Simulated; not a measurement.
# LaH3 (BiF3 type): a single-point run

Wanted: a converged single-point run for LaH3 (BiF3 type), and a check of what comes out. The structure is shown as the input types it.

Method: DFT PBE, scalar-relativistic, plane waves, PAW.

2 further runs of the same task are left out: 1 that didn't finish, 1 set aside as unsound or not needed. Runs told in other sessions of the task aren't counted.

**1. The structure to begin with**

The structure is cubic, space group Fm-3m (No. 225). The conventional cell has a = 5.571 Å, b = 5.571 Å, c = 5.571 Å, α = 90.00°, β = 90.00°, γ = 90.00°. La (site symmetry m-3m) is surrounded by 8 H at 2.41 Å. H (site symmetry m-3m) has 8 H at 2.41 Å in its first shell of neighbours. H (site symmetry -43m) has 4 La at 2.41 Å and 4 H at 2.41 Å in its first shell of neighbours.

Coordinates:

```
CELL_PARAMETERS angstrom
0.00000 2.78572 2.78572
2.78572 0.00000 2.78572
2.78572 2.78572 0.00000
ATOMIC_POSITIONS crystal
La 0.00000 0.00000 0.00000
H 0.50000 0.50000 0.50000
H 0.25000 0.25000 0.25000
H 0.75000 0.75000 0.75000
```

**2. Input and run**

File input.yaml:

```yaml
crystal:
  lattice:
    - [0.0, 2.7857215791, 2.7857215791]
    - [2.7857215791, 0.0, 2.7857215791]
    - [2.7857215791, 2.7857215791, 0.0]
  atoms:
    - { symbol: La, position: [0.0, 0.0, 0.0] }
    - { symbol: H, position: [0.5, 0.5, 0.5] }
    - { symbol: H, position: [0.25, 0.25, 0.25] }
    - { symbol: H, position: [0.75, 0.75, 0.75] }
basis:
  ecutwfc: 420
  ecutrho_ratio: 4
kpoints:
  mp_grid: { grid: [10, 10, 10] }
hamiltonian:
  xc: pbe
scf:
  occupations: { method: gaussian, width: 0.05 }
  convergence: { dr2_threshold: 1.0e-20 }
  max_iter: 75
output:
  forces: true
  stress: true
```

Run with:

```console
$ dft run input.yaml --threads 2 --pin off --max-ram 2662MiB --backend cpu --events-out ev --progress --plain --runs-dir out
```

**Question.** How will this run end, and is anything wrong with its input?

This run ends as converged. Convergence says nothing about whether the input makes sense.

The suspect setting: scf.convergence.dr2_threshold is 1.0e-20. The risk: threshold needlessly tight. Once met, so tight a threshold does no harm; it costs cycles.

Run again and compare: delete scf.convergence.dr2_threshold (the default then holds).

Of two timed runs behind this (inputs of 4 atoms), the shorter took 0.71 s of wall time and the longer 0.9 s, on 2 threads of Arm Neoverse V2. Of these: PBE single point, 0.71 s. The hosts were shared, and the program was a development build.
